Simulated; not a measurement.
All numbers below come from DFT PBE, scalar-relativistic, plane waves, PAW, and for the lanthanide a 4f-in-core norm-conserving potential. All cells share a 690 eV cutoff and Γ-centred k meshes spaced at most about 0.3 Å⁻¹ (about 0.25 or finer for metals, 2π included). No spin polarisation.

These are static total energies at zero pressure.

Compare these two cells of TmSb2Cl2, each relaxed at this level.

A.

```
Tm Sb Cl
1.0
     4.37738    0.00000    0.00000
     0.00000    4.37738    0.00000
     0.00000    0.00000    7.01372
Tm Sb Cl
1 2 2
Direct
  0.00000 0.00000 0.00000
  0.50000 0.50000 0.20658
  0.50000 0.50000 0.79342
  0.00000 0.50000 0.50000
  0.50000 0.00000 0.50000
```

B.

```
Tm Sb Cl
1.0
     5.91015    0.00000    0.00000
     0.00000    5.91015    0.00000
     0.00000    0.00000    4.91572
Tm Sb Cl
1 2 2
Direct
  0.00000 0.00000 0.50000
  0.00000 0.50000 0.00000
  0.50000 0.00000 0.00000
  0.00000 0.00000 0.00000
  0.50000 0.50000 0.00000
```

Question: Which is lower in energy, and by how much?

Answer: A is lower, by 210 meV/atom. A has space group P4/mmm (No. 123), 26.9 Å³/atom and no gap on its mesh; B has space group P4/mmm (No. 123), 34.3 Å³/atom and no gap. The shortest distance is 2.90 Å (Sb–Sb) in A and 2.46 Å (Tm–Cl) in B. A holds Sb–Sb pairs (shortest 2.90 Å); in B the shortest Sb–Sb distance is 4.18 Å. The denser one is the lower, and pressure would at first widen the difference. In A, around Tm lie 8 Sb at 3.42 Å; around Sb lie 1 Sb at 2.90 Å, 4 Cl at 3.00 Å and 4 Tm at 3.42 Å; Cl is surrounded by 4 Sb at 3.00 Å and 4 Cl at 3.10 Å. In B, Tm has 2 Cl at 2.46 Å; around Sb lie 4 Cl at 2.96 Å; Cl on its first site has 2 Tm at 2.46 Å and 4 Sb at 2.96 Å; 1 more site not described. Both come from invented guesses. The lowest form computed isn't among them: it has space group P-3m1 (No. 164), 34.1 Å³/atom and lies 0.87 eV/atom below the best shown.

Spin–orbit coupling, which can matter for Sb, is left out. In P4/mmm at 26.9 Å³/atom, P4/mmm at 34.3 Å³/atom an odd number of valence electrons (the lanthanide is held trivalent, its 4f shell in the core) allows no gap without spin; another valence of the lanthanide, a larger cell or a magnetic state could open one. Cells relaxed within their symmetry can be saddle points. Some candidate types were left out of the draw beforehand, so a known form may be missing.

The lanthanide is trivalent by construction, without f bands, f moments or other valences.
